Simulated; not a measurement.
Structure types of InAs at a series of pressures

All-electron LAPW under PBE, scalar-relativistic, energies extrapolated to zero smearing, no spin–orbit coupling; spin polarisation is left out. At each pressure a set of structure types was relaxed with symmetry kept. The table gives H = E + pV above the lowest type of that row in meV/atom (up to 5 of noise); a dash means not tried or turned into another type. Real phases may be missing from the set. k spacings are near 0.17 to 0.21 Å⁻¹, smearing 0.05 to 0.1 eV.

Question: Among rocksalt, CsCl, zincblende, NiAs, wurtzite, distorted wurtzite, which leads at 0.03, 5.3, 13, 28, 51, 91 GPa?

Answer: zincblende at 0.03 GPa; zincblende at 5.3 GPa; rocksalt at 13 GPa; rocksalt at 28 GPa; CsCl at 51 GPa; CsCl at 91 GPa.

| p (GPa) | V of the lowest (Å³/atom) | rocksalt | CsCl | zincblende | NiAs | wurtzite | distorted wurtzite |
| --- | --- | --- | --- | --- | --- | --- | --- |
| 0.03 | 29.58 | 200 | 434 | 0 | 238 | 9 | – |
| 5.3 | 27.09 | 23 | 227 | 0 | 71 | 9 | – |
| 13 | 20.50 | 0 | 155 | 202 | 61 | 209 | – |
| 28 | 18.51 | 0 | 64 | 569 | 76 | 574 | – |
| 51 | 15.77 | 73 | 0 | 1116 | 165 | 1111 | – |
| 91 | 13.96 | 286 | 0 | 2016 | 386 | – | 223 |

Timing: 30 timed runs behind this (inputs of 2 to 4 atoms) took 11 s to 2.2 min of wall time each (median 40 s), on one thread of various AMD EPYC, Arm Neoverse and Intel Xeon processors. The hosts were shared, so the times are rough. The program was a development build.
